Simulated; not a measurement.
The calculation used DFT PBE, scalar-relativistic, plane waves, PAW. All cells share a 420 eV cutoff and Γ-centred k meshes spaced at most about 0.3 Å⁻¹ (about 0.25 or finer for metals, 2π included). No spin polarisation.

Each guess is relaxed in cell and atoms at zero pressure, on a coarse mesh first where it starts far from rest and then on a converged one. The steps can't lower the symmetry of the start, but it can rise. Energies are static (0 K, no zero-point motion).

Two unrelaxed guesses for Nb2IN3:

A.

```
Nb I N
1.0
     5.50105    0.00000    0.00000
    -2.75053    4.76405    0.00000
     0.00000    0.00000    3.91564
Nb I N
2 1 3
Direct
  0.33333 0.66667 0.00000
  0.66667 0.33333 0.00000
  0.00000 0.00000 0.00000
  0.50000 0.00000 0.50000
  0.00000 0.50000 0.50000
  0.50000 0.50000 0.50000
```

B.

```
Nb I N
1.0
     3.57043    0.00000    0.00000
     0.00000    3.57043    0.00000
     0.00000    0.00000    7.57998
Nb I N
2 1 3
Direct
  0.50000 0.50000 0.72860
  0.00000 0.00000 0.27024
  0.00000 0.00000 0.62515
  0.50000 0.00000 0.99856
  0.00000 0.50000 0.99856
  0.50000 0.50000 0.37889
```

Question: Which guess leads to the lower structure, and by how much?

Answer: A ends lower, by 0.39 eV/atom. A: P6/mmm at 17.1 Å³/atom → P6/mmm at 13.0 Å³/atom; B: P4mm at 16.1 Å³/atom → P4mm at 16.0 Å³/atom. Counting I or N atoms around Nb (for each partner element, those within 1.25 times its shortest distance or 1.15 times the sum of covalent radii, where it is the nearest in units of that sum or under 1.3; a plus sign parts groups by distance over the sum of covalent radii; a slash parts the counts of unlike sites), the end of A has Nb 6+3 and the end of B has Nb 4+4/4+4+2. The end of A holds I–I chains (shortest 2.86 Å); in the end of B the shortest I–I distance is 3.42 Å, near bonding range too. End of A. Conventional cell: a = 5.621 Å, c = 2.856 Å. Nb is surrounded by 6 N at 2.16 Å, 2 Nb at 2.86 Å, 3 Nb at 3.25 Å and 3 I at 3.25 Å; around I lie 2 I at 2.86 Å, 12 N at 3.15 Å and 6 Nb at 3.25 Å; N is surrounded by 4 Nb at 2.16 Å, 6 N at 2.81–2.86 Å and 4 I at 3.15 Å. End of B. Conventional cell: a = 3.424 Å, c = 8.177 Å. Nb on its first site is surrounded by 4 N at 1.98 Å, 1 N at 3.07 Å and 4 I at 3.14 Å; I has 4 Nb at 3.14 Å, 4 I at 3.42 Å and 4 N at 3.44 Å; N on a site of symmetry 2mm has 2 Nb at 1.98 Å, 2 Nb at 2.15 Å, 4 N at 2.42 Å, 2 N at 2.70 Å, 4 N at 3.42 Å and 2 I at 3.44 Å; 2 more sites not described.

Ends held by symmetry can be saddle points. No dispersion correction is applied, so the spacing and binding between layers, chains or molecules are poorly described (P4mm), and this can change margins and order among such cells. These runs have no spin–orbit coupling, which can matter for I.
